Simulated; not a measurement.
Elements on the sites of an ideal wurtzite lattice, at a guessed lattice constant:

```
N O Zr Sn
1.0
     5.81756    3.35877    0.00000
     0.00000    6.71754    6.28297
     5.81756   -3.35877    6.28297
N O Zr Sn
6 6 10 2
Cartesian
  5.8176 5.5980 2.3750
  7.7568 2.2392 2.3750
  5.8176 5.5980 8.6579
  3.8784 2.2392 2.3750
  9.6959 1.1196 5.5164
  5.8176 1.1195 5.5164
  9.6960 5.5980 8.6579
  7.7568 2.2392 8.6579
  7.7567 4.4784 5.5164
  5.8176 7.8371 5.5164
  3.8783 4.4784 5.5164
  7.7567 4.4784 11.7994
  5.8176 -1.1195 6.2830
  1.9392 5.5979 6.2830
  7.7568 2.2392 6.2830
  3.8784 8.9567 6.2830
  1.9392 1.1196 3.1415
  5.8176 1.1195 9.4245
  3.8783 4.4784 9.4245
  3.8783 4.4784 3.1415
  7.7567 4.4784 9.4245
  5.8176 1.1195 3.1415
  3.8784 2.2392 6.2830
  5.8176 5.5980 6.2830
```

Cell and atoms were relaxed without symmetry on coarser meshes and computed once more. Method: DFT PBE, scalar-relativistic, plane waves, PAW.

Settings: cutoff 420 eV, Γ-centred mesh 7×4×5 on the computed 24-atom cell, Gaussian smearing of 0.10 eV; no spin polarisation.

The relaxation ran on 2×2×2 (shifted) and then 4×3×3 k points with a smearing of 0.1 eV, from sites shaken by 0.02 Å.

Question: What does the relaxation give?

Answer: A volume of 15.32 Å³/atom and no gap on the mesh. It lies 1.89 eV/atom below the elements' standard states (static lattices, no corrections for gases). The atoms leave their sites by 0.88 Å (root mean square) and 1.90 Å at most, and the cell stretches by up to 3.9 % at fixed volume, so the lattice hasn't survived.

```
N O Zr Sn
1.0
     5.21533    3.03599    0.22123
     0.15207    6.21697    5.89309
     5.40517   -2.95640    5.87123
N O Zr Sn
6 6 10 2
Direct
  0.98635 0.34942 0.01037
  0.95716 0.00359 0.32576
  0.30448 0.95183 0.65960
  0.48737 0.17972 0.18498
  0.81145 0.18539 0.84568
  0.58464 0.14990 0.62023
  0.78542 0.83560 0.80330
  0.42717 0.50503 0.84586
  0.05031 0.21069 0.47723
  0.08147 0.80071 0.98165
  0.55094 0.64457 0.03004
  0.32685 0.02444 0.00995
  0.20558 0.16839 0.80075
  0.17144 0.78191 0.20471
  0.66860 0.35377 0.63059
  0.70199 0.98510 0.00661
  0.10658 0.20396 0.21803
  0.01279 0.59156 0.90583
  0.99520 0.96268 0.57999
  0.61472 0.37796 0.03154
  0.52208 0.73807 0.77001
  0.53959 0.05476 0.42431
  0.15687 0.55080 0.53090
  0.68402 0.67124 0.36597
```

Cost: 2 runs of about 12 core-minutes in all (earlier runs that led there not counted), on AMD EPYC 9R45 (Zen 5) (shared hosts).